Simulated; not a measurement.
Level of theory: DFT PBE, scalar-relativistic, plane waves, PAW. Settings: cutoff 420 eV, Γ-centred meshes spaced at most about 0.3 Å⁻¹, and about 0.25 Å⁻¹ or finer for metals (2π included), Gaussian smearing. Spin is collinear in cells that carry moments; the others ran without spin or lost their moments.

Temperature and zero-point effects are left out.

Problem. Order these relaxed structures of BiTe₃Ir by energy, lowest first, with the energy over the lowest of them.
A.
(parallel moments up to 1.1 μB)
```
CELL_PARAMETERS angstrom
6.53380 0.00000 0.00000
-3.26690 5.65844 0.00000
0.00000 0.00000 5.14318
ATOMIC_POSITIONS crystal
Bi 0.00000 0.00000 0.00000
Te 0.50000 0.00000 0.00000
Te 0.00000 0.50000 0.00000
Te 0.50000 0.50000 0.00000
Ir 0.00000 0.00000 0.50000
```

B.
(no moments)
```
CELL_PARAMETERS angstrom
5.27386 0.00000 0.00000
0.00000 5.27386 0.00000
0.00000 0.00000 5.27386
ATOMIC_POSITIONS crystal
Bi 0.00000 0.00000 0.00000
Te 0.00000 0.50000 0.50000
Te 0.50000 0.50000 0.00000
Te 0.50000 0.00000 0.50000
Ir 0.50000 0.50000 0.50000
```

Solution. B (0 meV/atom), A (689 meV/atom). Forms: B antiperovskite type, Pm-3m; A P6/mmm. Counting Te atoms around Bi and Ir (those within 1.25 times the shortest such distance or 1.15 times the sum of covalent radii, 1.27 where that leaves under three; the shortest distance is added where it exceeds 1.18 times the sum of covalent radii): B has Bi 12 from 3.7 Å, Ir 6; A has Bi 6, Ir 12 from 4.2 Å. Both come from invented guesses. Even the lowest of the cells shown lies +0.38 eV/atom against the elements.

Spin–orbit coupling, which can matter for Bi, Ir and Te, is left out. The magnetic state reached may not be the lowest. Cells relaxed within their symmetry can be saddle points. Some types were kept out of the candidates beforehand, so the set may lack a known form.
